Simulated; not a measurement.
Computed with DFT PBE, scalar-relativistic, plane waves, PAW. Settings: cutoff 420 eV, Γ-centred meshes spaced at most about 0.3 Å⁻¹, and about 0.25 Å⁻¹ or finer for metals (2π included), Gaussian smearing. No spin polarisation.

All energies are static (0 K, no zero-point motion).

Two forms of Al₃Sb₂P were relaxed alike.

A.

```
Al Sb P
1.0
     3.30201    0.00000    0.00000
     0.00000    3.30201    0.00000
     0.00000    0.00000   11.09629
Al Sb P
3 2 1
Direct
  0.50000 0.50000 0.12069
  0.50000 0.50000 0.50000
  0.50000 0.50000 0.87931
  0.00000 0.00000 0.31803
  0.00000 0.00000 0.68197
  0.00000 0.00000 0.00000
```

B.

```
Al Sb P
1.0
     4.07830    0.00000    0.00000
     0.00000    4.07830    0.00000
     0.00000    0.00000    8.59863
Al Sb P
3 2 1
Direct
  0.50000 0.00000 0.01602
  0.00000 0.50000 0.01602
  0.00000 0.00000 0.21556
  0.50000 0.50000 0.37330
  0.00000 0.00000 0.52633
  0.50000 0.50000 0.85277
```

Question: Which is lower in energy, and by how much?

Answer: B is lower, by 70 meV/atom. A has Sb and P ordered on caesium chloride sites, space group P4/mmm (No. 123), 20.2 Å³/atom and no gap on its mesh; B has space group P4mm (No. 99), 23.8 Å³/atom and no gap. Counting P or Sb atoms around Al (for each partner element, those within 1.25 times its shortest distance or 1.15 times the sum of covalent radii, where it is the nearest in units of that sum or under 1.3; a plus sign parts groups by distance over the sum of covalent radii; the shortest distance is added where it exceeds 1.18 times the sum of covalent radii; a slash parts the counts of unlike sites), A has Al 8 from 2.7 Å/8 from 3.1 Å and B has Al 2/1+4. Even the lower one lies +0.08 eV/atom against the reference forms of the elements (uncorrected), so neither is stable at this level. Both come from invented guesses.

Weakly bound directions are ill-defined at this level, which has no dispersion term (P4mm), and this can change margins and order among such cells. These runs have no spin–orbit coupling, which can matter for Sb. Cells relaxed within their symmetry can be saddle points.
